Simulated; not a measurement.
An input:

```yaml
crystal:
  lattice:
    - [0.0, 2.8360149692, 2.8360149692]
    - [2.8360149692, 0.0, 2.8360149692]
    - [2.8360149692, 2.8360149692, 0.0]
  atoms:
    - { symbol: Ge, position: [0.5, 0.5, 0.5] }
    - { symbol: Ge, position: [0.75, 0.75, 0.75] }
hamiltonian:
  xc: r2scan
  pseudopotentials:
    kind: paw
    paw:
      Ge: "pseudopotentials/Ge.paw"
basis:
  ecutwfc: 500
  fft_grid_basis: typed
kpoints:
  mp_grid: { grid: [5, 5, 5], shift: [0, 0, 0] }
magnetization:
  spin_polarized: false
scf:
  occupations: { method: fermi_dirac, width: 0.1 }
```

Terminal output

```
Engine: dft, x86_64-unknown-linux-gnu
Pseudopotentials: kind: paw
Pseudopotential: Ge, paw, valence charge 14, recommended cutoff 500 eV (meta_gga) 
Functional definition: r2SCAN
  parameter k0 = 0.174
  parameter k1 = 0.065
  parameter a1 = 4.9479
  exchange = r2scan_x(k0 = k0, k1 = k1, a1 = a1)
  correlation = r2scan_c
Crystal: 2 atoms, lattice volume = 45.620 Å³
Basis set: ecut = 500 eV, 1139 PW (Γ), exchange–correlation on 120×120×120 points (64 copies of the dense FFT grid, shifted against one another)
Bands: 18, of which v1, the nominal top of the filled ones, is band 14 counted from 1 (13 counted from 0)
Symmetry: 48 space group operations
Space group: Fd-3m (ITA 227), of the structure as read, at distance tolerance 3.6e-5 Å
k-points: 10 of 125
Non-local potential: Ge, projectors of the file, l = 0: 2, l = 1: 2, l = 2: 3, l = 3: 1
PAW form: soft (Blöchl's): semilocal exchange-correlation on the pseudo side does not see the compensation charge
PAW frozen core: Ge, regenerated for the run's functional (the file was generated under x = pbe(κ = 0.804, μ = 0.2195149727645171), c = pbe(β = 0.06672455060314922))
PAW one-centre angular grid: Ge, 590 points (default); XC on 160 Gauss nodes
Initial density: superposition of atomic densities (neutral atoms: chi_scale 0, normalization atom), corrected by the library's trained network
Initial wavefunctions: pseudopotential atomic-orbital guess
Functional: x = r2scan, c = r2scan; τ floored in thin density (d = 2e-4 eV/Å³)
SCF iter   1: F=—  HF=-8605.712315 eV  |F-HF|=—  |Δ(HF+E_count)|=         —  Δρ=6.94e-3  dr2=7.03e-3  dr2_τ=4.72e-3  ethr=1.77e-3  ⟨swp⟩=5.8  Hψ=833  notcnv=0
SCF iter   2: F=—  HF=-8605.722720 eV  |F-HF|=—  |Δ(HF+E_count)|=   1.04e-2  Δρ=1.77e-3  dr2=5.92e-4  dr2_τ=2.09e-5  ethr=2.51e-5  ⟨swp⟩=2.0  Hψ=440  notcnv=0
SCF iter   3: F=—  HF=-8605.722806 eV  |F-HF|=—  |Δ(HF+E_count)|=   8.54e-5  Δρ=1.21e-3  dr2=2.00e-4  dr2_τ=2.82e-6  ethr=2.12e-6  ⟨swp⟩=2.0  Hψ=280  notcnv=0
SCF iter   4: F=—  HF=-8605.722880 eV  |F-HF|=—  |Δ(HF+E_count)|=   7.43e-5  Δρ=4.82e-5  dr2=7.74e-7  dr2_τ=1.92e-8  ethr=7.15e-7  ⟨swp⟩=2.0  Hψ=220  notcnv=0
SCF iter   5: F=—  HF=-8605.722880 eV  |F-HF|=—  |Δ(HF+E_count)|=   2.19e-7  Δρ=8.16e-6  dr2=1.49e-8  dr2_τ=2.75e-10  ethr=2.77e-9  ⟨swp⟩=2.0  Hψ=320  notcnv=0
SCF iter   6: F=-8605.722880 eV  HF=-8605.722880 eV  |F-HF|=2.15e-10  |Δ(HF+E_count)|=   9.67e-9  Δρ=1.04e-6  dr2=1.85e-10  dr2_τ=3.07e-11  ethr=5.31e-11  ⟨swp⟩=1.0  Hψ=548  notcnv=0
SCF 1 converged in 6 iterations: F = -8605.722880 eV  dr2 = 1.85e-10
SCF converged after 6 iterations
Free energy (F): -8605.722880 eV
Harris-Foulkes:  -8605.722880 eV  (|F-HF|=2.15e-10)
Internal energy: -8605.718254 eV  (E = F + TS)
E sigma→0 (E₀):  -8605.720567 eV
Entropy (-TS):   -0.004626 eV (-2.313 meV/atom)
Fermi energy:    8.476777 eV
--- Per-component energies (eV) ---
  E_band       = -319.539121
  E_kinetic    = 222.200890
  E_local      = -4955.809822  (includes V_loc(G=0)·N_el)
  E_nonlocal   = 840.348503
  E_hartree    = 2176.988233
  E_xc         = -138.181230
  E_vxc        = -135.768086  (∫ρ·V_xc dr)
  E_paw        = -4068.690613  (= ΣΔE_a)
  E_vpaw       = -652.096213  (= ΣTr[D̂ρ^β])
  E_aug_tail   = 0.000038  (compensation charges beyond the density's cutoff)
  E_vtau       = 7.609198  (kinetic-family band-sum trace: ∫τ·v_τ [+ j·A + Jᵃ·Aᵃ] dr)
  E_ewald      = -2680.402723
  E_core_change = -2.171532  (= ΣΔE_core)
  E_smearing   = -0.004626  (= −TS)
  E_closure    = -0.000000  (closes the sum)
  Σ components = -8605.722880   (vs F -8605.722880, Δ=0.00e0)
```

Run time: the run behind this (2 atoms in its input) took 0.67 s on 4 threads (processor not recorded). The program was a development build.
